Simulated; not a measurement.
LiTlS2 in 6 trial structures

LiTlS2 was placed in 6 structures, borrowed from other compounds or built from prototypes, and relaxed with PBEsol and then r2SCAN+rVV10, symmetry kept. Energies are static, from a final single point; gaps are the least over its mesh and special points. The cells were built from prototypes, so some may not be known phases; spin polarisation is off.

| start | ends in | volume (Å³/atom) | energy, r2SCAN+rVV10 (meV/atom) | gap, r2SCAN+rVV10 (eV) | shaken (PBEsol) |
| --- | --- | --- | --- | --- | --- |
| ordering on zincblende | P-4m2 | 23.22 | 0 | 1.20 | returns (8 atoms) |
| ordering on wurtzite (b) | P3m1 | 23.45 | 63 | 0.36 | returns (8 atoms) |
| ordering on wurtzite (c) | Pmn2_1 | 23.38 | 65 | 0.70 | returns (8 atoms) |
| ordering on wurtzite | Pmc2_1 | 23.33 | 0 | 1.36 | returns (8 atoms) |
| ordering on zincblende (c) | R3m | 23.27 | 250 | metal | falls 130 meV |
| ordering on zincblende (b) | R3m | 23.40 | 63 | 0.40 | returns (8 atoms) |

Energies count from the lowest cell; the last column tells what a randomly displaced small cell does when relaxed without symmetry, which tests only the distortions that fit it.

The two lowest cells, from ordering on wurtzite and ordering on zincblende, differ by 0 meV an atom, too little for a functional to decide. Other structures, not tried here, could lie lower.

The cells shaken are PBEsol's, whose volumes can differ from those tabled by ten per cent. The falls are PBEsol's, in meV an atom on the shaken cell's own mesh; a cell that falls isn't a minimum, and its place in the table may change once it distorts.

The cells in order of energy (the first three):
- ordering on wurtzite: Pmc2_1, 23.33 Å³ an atom. Li has 4 S at 2.40–2.43 Å; Tl has 4 S at 2.53–2.54 Å; S has 2 Li at 2.42–2.43 Å and 2 Tl at 2.54 Å; S has 2 Li at 2.40 Å and 2 Tl at 2.53–2.54 Å.
- ordering on zincblende: P-4m2, 23.22 Å³ an atom. Li has 4 S at 2.40 Å; S has 2 Li at 2.40 Å and 2 Tl at 2.54 Å; Tl has 4 S at 2.54 Å.
- ordering on zincblende (b): R3m, 23.40 Å³ an atom. Li has 4 S at 2.39–2.51 Å; Tl has 4 S at 2.41–2.62 Å; S has 3 Li at 2.39 Å and 1 Tl at 2.41 Å; S has 1 Li at 2.51 Å and 3 Tl at 2.62 Å.

The lowest symmetric cell:
```yaml
crystal:
  lattice:
    - [4.05005, 0.00000, 0.00000]
    - [0.00000, 6.98389, 0.00000]
    - [0.00000, 0.00000, 6.59957]
  atoms:
    - { symbol: Li, position: [0.00000, 0.33144, 0.00160] }
    - { symbol: Tl, position: [0.50000, 0.83384, 0.99922] }
    - { symbol: Tl, position: [0.50000, 0.16616, 0.49922] }
    - { symbol: Li, position: [0.00000, 0.66856, 0.50160] }
    - { symbol: S, position: [0.00000, 0.34470, 0.63521] }
    - { symbol: S, position: [0.50000, 0.82001, 0.61397] }
    - { symbol: S, position: [0.50000, 0.17999, 0.11397] }
    - { symbol: S, position: [0.00000, 0.65530, 0.13521] }
```

Spin-orbit coupling is left out; in compounds of Pb, Bi, Tl or Hg it can lower a gap by up to about 1 eV, split its edges or invert the bands.

Wall time of the runs with 4 to 8 atoms in the input: r2SCAN+rVV10 single point (6 runs), 11 to 35 s each; PBEsol relaxation (12 runs), 10 s to 6.5 min each; r2SCAN+rVV10 relaxation (6 runs), 25 s to 1.8 min each. They ran on 2 to 4 threads of various AMD EPYC, Arm Neoverse and Intel Xeon processors. Launch command of the longest: `dft run input.yaml --threads 4 --pin off --max-ram 4608MiB --backend cpu --events-out ev --progress --plain --runs-dir out`. The times give a sense of scale, and aren't a controlled comparison. The hosts were shared, so the times are rough. The program was a development build.
